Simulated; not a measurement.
## Ge, dhcp: geometry optimisation

Method: DFT, r2SCAN, plane waves (500 eV) with PAW, scalar-relativistic. The PAW files were generated under PBE, with cores re-solved for the functional.

k-point mesh 12×12×4, Fermi-Dirac smearing 0.1 eV, no spin polarisation. Cell and atoms relax.

Starting structure:

```xyz
4
Lattice="3.0077 0.0000 0.0000 -1.5038 2.6047 0.0000 0.0000 0.0000 9.8230" Properties=species:S:1:pos:R:3 pbc="T T T"
Ge    0.0000    0.0000    0.0000
Ge    0.0000    0.0000    4.9115
Ge    0.0000    1.7365    2.4557
Ge    1.5038    0.8682    7.3672
```

Question: What cell does the relaxation end in?

Answer: P6_3/mmc with a = 3.025 Å, c = 9.509 Å (c/a = 3.143); 18.85 Å³ per atom against 19.24 at the start (-2.0 %).

Question: How much energy does the relaxation gain?

Answer: 1.6 meV per atom.

Timing: the r2SCAN relaxation behind this (4 atoms in its input) took 2.9 min of wall time on one thread of Intel Xeon Platinum 8259CL (Skylake/Cascade Lake). The host was shared, and the program was a development build.
